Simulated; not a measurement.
# Na2ZnSnS4: a short molecular-dynamics run

Aim: set Na2ZnSnS4 (a partly substituted structure, 8 atoms, not relaxed) in motion for 60 steps of 1 fs at constant energy, with velocities drawn for 900 K, and see how temperature, energy and positions respond.

Method: DFT PBE, plane waves, PAW, scalar-relativistic, no spin polarisation.

### Step 1. The structure to begin with

The cell holds 8 atoms (Na2S4SnZn): a = 6.199 Å, b = 6.428 Å, c = 6.363 Å, α = 60.54°, β = 60.21°, γ = 91.41°.

As a file:

```
CELL_PARAMETERS angstrom
4.32726 4.43833 -0.09523
4.49040 -4.59906 0.00878
4.45912 -0.02887 -4.53946
ATOMIC_POSITIONS crystal
Zn 0.02519 0.95935 0.48937
Sn 0.22307 0.71994 0.04438
Na 0.84039 0.24950 0.97853
Na 0.54136 0.45006 0.53559
S 0.67432 0.86099 0.95216
S 0.15630 0.41327 0.97756
S 0.32473 0.03844 0.59976
S 0.92952 0.65651 0.45348
```

### Step 2. Molecular dynamics

The input, input.yaml:

```yaml
crystal:
  lattice:
    - [4.327255, 4.438326, -0.095225]
    - [4.490399, -4.599063, 0.008784]
    - [4.459116, -0.028871, -4.539455]
  atoms:
    - { symbol: Zn, position: [0.025194, 0.95935, 0.489373] }
    - { symbol: Sn, position: [0.223075, 0.719943, 0.044383] }
    - { symbol: Na, position: [0.840394, 0.249496, 0.978531] }
    - { symbol: Na, position: [0.541356, 0.450057, 0.535594] }
    - { symbol: S, position: [0.674316, 0.860988, 0.952158] }
    - { symbol: S, position: [0.156302, 0.413272, 0.977556] }
    - { symbol: S, position: [0.324735, 0.038442, 0.599762] }
    - { symbol: S, position: [0.929524, 0.656505, 0.453478] }
kpoints:
  mp_grid: { grid: [3, 3, 3] }
magnetization:
  spin_polarized: false
scf:
  occupations: { method: fermi_dirac, width: 0.05 }
hamiltonian:
  pseudopotentials: { kind: paw }
  xc: pbe
basis:
  ecutwfc: 420
md:
  timestep: 1.0
  n_steps: 60
  ensemble: nve
  temperature: 900.0
  initial_velocities: maxwell_boltzmann
  seed: 949240
```

The run is started by

```
dft run input.yaml --threads 2 --pin off --max-ram 2560MiB --backend cpu --events-out ev --progress --plain --runs-dir out
```

The log of the run, shortened:

```text
Warning: md: disabling space-group detection — thermal motion breaks the input geometry's symmetry, so no spatial operation reduces the k-mesh or symmetrises the density; time reversal is kept, so that k and −k are solved as one point where they differ and the mesh holds both, and exact [...]
Warning: RAYON_NUM_THREADS=2 ignored (pool sized by the plan → 2); use --threads N
[...]
Pseudopotentials: kind: paw
Pseudopotential: Zn, paw, valence charge 12, recommended cutoff 420 eV (normal), Zn.paw
Pseudopotential: Sn, paw, valence charge 14, recommended cutoff 420 eV (normal), Sn.paw
Pseudopotential: Na, paw, valence charge 9, recommended cutoff 420 eV (normal), Na.paw
Pseudopotential: S, paw, valence charge 6, recommended cutoff 420 eV (normal), S.paw
Functional definition: PBE
[...]
Crystal: 8 atoms, lattice volume = 179.046 Å³
Basis set: ecut = 420 eV, 3523 PW (Γ), exchange–correlation on 90×90×90 points (8 copies of the dense FFT grid, shifted against one another)
Bands: 42, of which v1, the nominal top of the filled ones, is band 34 counted from 1 (33 counted from 0)
Symmetry: 1 space group operations
k-points: 14 of 27 (time reversal used)
[...]
SCF iter   1: F=—  HF=-15928.056216 eV  |F-HF|=—  |Δ(HF+E_count)|=         —  Δρ=1.14e-3  dr2=2.39e-3  ethr=1.77e-3  ⟨swp⟩=7.9  Hψ=2828  notcnv=0  defer=2
[...]
md step     0: t =     0.00 fs  T =   900.0 K  F+E_penalty+E_count = -15928.05383618 eV  E_kin = 0.814338 eV  conserved = -15927.23949819 eV  (8 SCF iters)
[...]
md step     3: t =     3.00 fs  T =   993.5 K  F+E_penalty+E_count = -15928.13850444 eV  E_kin = 0.898931 eV  conserved = -15927.23957361 eV  (7 SCF iters)
md step     4: t =     4.00 fs  T =  1062.2 K  F+E_penalty+E_count = -15928.20079013 eV  E_kin = 0.961112 eV  conserved = -15927.23967829 eV  (7 SCF iters)
```

### Step 3. The log goes on

The log, continued, shortened:

```text
md step     5: t =     5.00 fs  T =  1147.2 K  F+E_penalty+E_count = -15928.27784904 eV  E_kin = 1.038035 eV  conserved = -15927.23981378 eV  (2 SCF iters)
[...]
md step    19: t =    19.00 fs  T =  2688.1 K  F+E_penalty+E_count = -15929.67314477 eV  E_kin = 2.432232 eV  conserved = -15927.24091263 eV  (2 SCF iters)
[...]
md step    33: t =    33.00 fs  T =  2727.2 K  F+E_penalty+E_count = -15929.70886512 eV  E_kin = 2.467638 eV  conserved = -15927.24122720 eV  (3 SCF iters)
[...]
md step    47: t =    47.00 fs  T =  1462.6 K  F+E_penalty+E_count = -15928.56307771 eV  E_kin = 1.323428 eV  conserved = -15927.23964970 eV  (3 SCF iters)
[...]
md step    59: t =    59.00 fs  T =  1769.5 K  F+E_penalty+E_count = -15928.84181364 eV  E_kin = 1.601066 eV  conserved = -15927.24074753 eV  (2 SCF iters)
[...]
md step    60: t =    60.00 fs  T =  1782.8 K  F+E_penalty+E_count = -15928.85385339 eV  E_kin = 1.613117 eV  conserved = -15927.24073686 eV  (7 SCF iters)
SCF converged after 7 iterations
Free energy (F): -15928.853853 eV
[...]
E sigma→0 (E₀):  -15928.853853 eV
Entropy (-TS):   -0.000000 eV (-0.000 meV/atom)
Fermi energy:    5.496829 eV
[...]
--- Forces (eV/Å), atoms counted from 1 ---
  atom   1  Zn    -1.16139081     1.11183432     0.73245055
  atom   2  Sn    -1.89859238    -1.99946718    -1.24299007
  atom   3  Na     0.98670334     0.08515990     0.51689630
  atom   4  Na    -0.11666354    -0.32150167     0.23072018
  atom   5  S      0.56308251     0.55885280    -1.06676140
  atom   6  S     -0.37050700    -0.80885016     0.39170279
  atom   7  S      1.05697896     1.27163309    -1.86594917
  atom   8  S      0.94036359     0.10231705     2.30391880
[...]
--- MD trajectory: 60 steps, t = 0.0 → 60.0 fs ---
  final state: T = 1782.8 K   F+E_penalty+E_count = -15928.85385339 eV   E_kin = 1.613117 eV
  conserved energy: peak-to-peak 1.875e-3 eV (2.344e-4 eV/atom) over 60.0 fs
```

It took 87 s on 2 threads of Intel Xeon 6975P-C (Granite Rapids), shared host; peak memory 0.57 GiB.

### Step 4. The trajectory

The trajectory, every 5 steps (energies from step 0); msd is the mean square displacement from the start, the centre of mass held:

```tsv
time (fs)	T (K)	potential energy change (meV/atom)	total energy change (meV/atom)	msd Na (Å²)	msd S (Å²)	msd Zn (Å²)	msd Sn (Å²)
0.0	900	0.0	0.00	0.000	0.000	0.000	0.000
5.0	1147	-28.0	-0.04	0.001	0.002	0.002	0.000
10.0	1724	-93.4	-0.14	0.006	0.008	0.008	0.001
15.0	2318	-160.6	-0.17	0.016	0.023	0.016	0.004
20.0	2762	-210.8	-0.18	0.035	0.048	0.026	0.010
25.0	3002	-237.9	-0.21	0.064	0.083	0.041	0.018
30.0	2940	-230.9	-0.23	0.103	0.126	0.061	0.030
35.0	2522	-183.6	-0.19	0.150	0.172	0.087	0.044
40.0	1921	-115.5	-0.07	0.202	0.214	0.116	0.060
45.0	1514	-69.4	0.00	0.255	0.243	0.145	0.076
50.0	1491	-66.9	-0.07	0.309	0.255	0.173	0.091
55.0	1664	-86.5	-0.14	0.360	0.252	0.203	0.103
60.0	1783	-100.0	-0.15	0.406	0.239	0.237	0.112
```

time (fs), T (K) and a bar:
```
      0.0        900 
      3.0        993 #
      5.0       1147 ####
      8.0       1475 ########
     10.0       1724 ############
     13.0       2094 #################
     16.0       2421 ######################
     18.0       2606 ########################
     21.0       2829 ###########################
     23.0       2936 #############################
     26.0       3017 ##############################
     29.0       2981 #############################
     31.0       2883 ############################
     34.0       2630 #########################
     37.0       2284 ####################
     39.0       2038 ################
     42.0       1715 ############
     44.0       1564 #########
     47.0       1463 ########
     50.0       1491 ########
     52.0       1554 #########
     55.0       1664 ###########
     57.0       1726 ############
     60.0       1783 #############
```

### Step 5. Frames from the trajectory

Positions (Å) and forces (eV/Å):

```xyz
8
Lattice="4.327 4.438 -0.095 4.490 -4.599 0.009 4.459 -0.029 -4.539" Properties=species:S:1:pos:R:3:forces:R:3 pbc="T T T" time_fs=8.0 T=1475 dE=-0.5207
Zn    6.548   -4.354   -2.188    2.721   -1.508   -0.395
Sn    4.400   -2.297   -0.213    1.519    2.788    3.811
Na    9.107    2.551   -4.587   -2.534   -0.885   -0.187
Na    6.733    0.358   -2.482   -0.667   -0.154    0.476
S    11.044   -1.029   -4.390   -1.082   -0.314    0.090
S     6.898   -1.174   -4.500    1.011    1.954   -1.534
S     4.278    1.188   -2.706   -0.312   -0.828    1.661
S     9.062    1.088   -2.145   -0.656   -1.053   -3.923
8
Lattice="4.327 4.438 -0.095 4.490 -4.599 0.009 4.459 -0.029 -4.539" Properties=species:S:1:pos:R:3:forces:R:3 pbc="T T T" time_fs=15.0 T=2318 dE=-1.2849
Zn    6.523   -4.400   -2.166    3.600   -1.923   -0.369
Sn    4.409   -2.264   -0.195    1.634    1.049    2.590
Na    9.039    2.529   -4.649   -1.427   -0.641   -0.118
Na    6.702    0.391   -2.474   -0.178   -0.218    0.451
S    11.039   -1.065   -4.398   -0.986   -0.104    0.185
S     6.919   -1.090   -4.569    0.214    1.377   -1.222
S     4.295    1.123   -2.638   -0.710   -0.148    0.403
S     9.112    1.068   -2.209   -2.147    0.609   -1.919
8
Lattice="4.327 4.438 -0.095 4.490 -4.599 0.009 4.459 -0.029 -4.539" Properties=species:S:1:pos:R:3:forces:R:3 pbc="T T T" time_fs=22.0 T=2887 dE=-1.7992
Zn    6.524   -4.460   -2.147    3.309   -1.621   -0.420
Sn    4.425   -2.226   -0.166    1.342   -0.326    1.412
Na    8.942    2.494   -4.714   -0.440   -0.372   -0.038
Na    6.667    0.418   -2.457    0.274   -0.330    0.377
S    11.019   -1.102   -4.404   -0.698    0.158    0.227
S     6.944   -0.986   -4.655   -0.302    0.591   -0.584
S     4.303    1.055   -2.563   -1.063    0.424   -0.581
S     9.133    1.055   -2.302   -2.421    1.477   -0.392
8
Lattice="4.327 4.438 -0.095 4.490 -4.599 0.009 4.459 -0.029 -4.539" Properties=species:S:1:pos:R:3:forces:R:3 pbc="T T T" time_fs=30.0 T=2940 dE=-1.8474
Zn    6.553   -4.541   -2.130    1.529   -0.206   -1.439
Sn    4.450   -2.184   -0.126    0.258   -1.262    0.444
Na    8.820    2.444   -4.789    0.266   -0.125    0.064
Na    6.634    0.441   -2.428    0.595   -0.441    0.253
S    10.985   -1.142   -4.407   -0.036    0.596    0.265
S     6.968   -0.857   -4.763   -0.204   -0.628    1.073
S     4.292    0.985   -2.489   -1.198    0.887   -1.392
S     9.116    1.066   -2.415   -1.210    1.180    0.733
8
Lattice="4.327 4.438 -0.095 4.490 -4.599 0.009 4.459 -0.029 -4.539" Properties=species:S:1:pos:R:3:forces:R:3 pbc="T T T" time_fs=38.0 T=2160 dE=-1.1413
Zn    6.596   -4.625   -2.128   -0.419    1.310   -3.707
Sn    4.475   -2.149   -0.084   -1.254   -1.906   -0.252
Na    8.705    2.391   -4.863    0.634    0.066    0.185
Na    6.616    0.453   -2.393    0.591   -0.483    0.158
S    10.951   -1.169   -4.404    0.934    1.150    0.293
S     6.988   -0.741   -4.848    0.338   -1.886    3.790
S     4.259    0.933   -2.441   -0.865    1.165   -1.973
S     9.076    1.099   -2.515    0.040    0.584    1.507
8
Lattice="4.327 4.438 -0.095 4.490 -4.599 0.009 4.459 -0.029 -4.539" Properties=species:S:1:pos:R:3:forces:R:3 pbc="T T T" time_fs=45.0 T=1514 dE=-0.5552
Zn    6.631   -4.688   -2.153   -1.365    1.659   -4.508
Sn    4.493   -2.126   -0.048   -2.308   -2.318   -0.662
Na    8.617    2.346   -4.923    0.805    0.175    0.306
Na    6.613    0.453   -2.358    0.378   -0.467    0.137
S    10.935   -1.176   -4.398    1.603    1.488    0.215
S     7.011   -0.667   -4.865    0.513   -2.105    4.847
S     4.216    0.905   -2.429   -0.268    1.288   -2.266
S     9.039    1.137   -2.579    0.641    0.278    1.930
8
Lattice="4.327 4.438 -0.095 4.490 -4.599 0.009 4.459 -0.029 -4.539" Properties=species:S:1:pos:R:3:forces:R:3 pbc="T T T" time_fs=52.0 T=1554 dE=-0.5924
Zn    6.657   -4.740   -2.209   -1.424    1.240   -2.523
Sn    4.501   -2.112   -0.014   -2.560   -2.400   -0.937
Na    8.546    2.305   -4.977    0.913    0.194    0.422
Na    6.617    0.443   -2.320    0.114   -0.417    0.169
S    10.942   -1.161   -4.388    1.529    1.358   -0.135
S     7.041   -0.623   -4.815    0.115   -1.463    3.092
S     4.170    0.895   -2.451    0.415    1.334   -2.272
S     9.012    1.180   -2.615    0.898    0.153    2.183
8
Lattice="4.327 4.438 -0.095 4.490 -4.599 0.009 4.459 -0.029 -4.539" Properties=species:S:1:pos:R:3:forces:R:3 pbc="T T T" time_fs=60.0 T=1783 dE=-0.8000
Zn    6.675   -4.789   -2.294   -1.161    1.112    0.732
Sn    4.499   -2.108    0.019   -1.899   -1.999   -1.243
Na    8.488    2.262   -5.028    0.987    0.085    0.517
Na    6.626    0.421   -2.273   -0.117   -0.322    0.231
S    10.976   -1.121   -4.381    0.563    0.559   -1.067
S     7.076   -0.599   -4.705   -0.371   -0.809    0.392
S     4.124    0.909   -2.516    1.057    1.272   -1.866
S     8.997    1.232   -2.617    0.940    0.102    2.304
```

### Step 6. Outcome

| quantity | value |
| --- | --- |
| length | 60 steps of 1 fs |
| temperature, first and last step | 900 and 1783 K |
| temperature, second half | mean 1923 K, from 1460 to 2940 K |
| potential energy, second half | -116 meV/atom from the start |
| largest change of the total energy | 0.23 meV/atom |
| mean square displacement, second half | Na 0.255, S 0.219, Zn 0.145, Sn 0.074 Å² |

The temperature starts at 900 K and averages 1923 K in the second half, where it ranges from 1460 to 2940 K; the start was no minimum (force components up to 4.6 eV/Å), and the potential energy that it sheds (116 meV/atom) turns into motion. The total energy strays from its start by at most 0.23 meV/atom, 0.1 % of the mean kinetic energy, which is good for a step of 1 fs. The farthest move is 0.86 Å against a mean nearest distance of 2.2 Å: a large displacement, and the run is too short to tell whether atoms leave their places. 60 fs on 8 atoms is far too short and small for converged averages. The k-mesh is coarse for this cell.
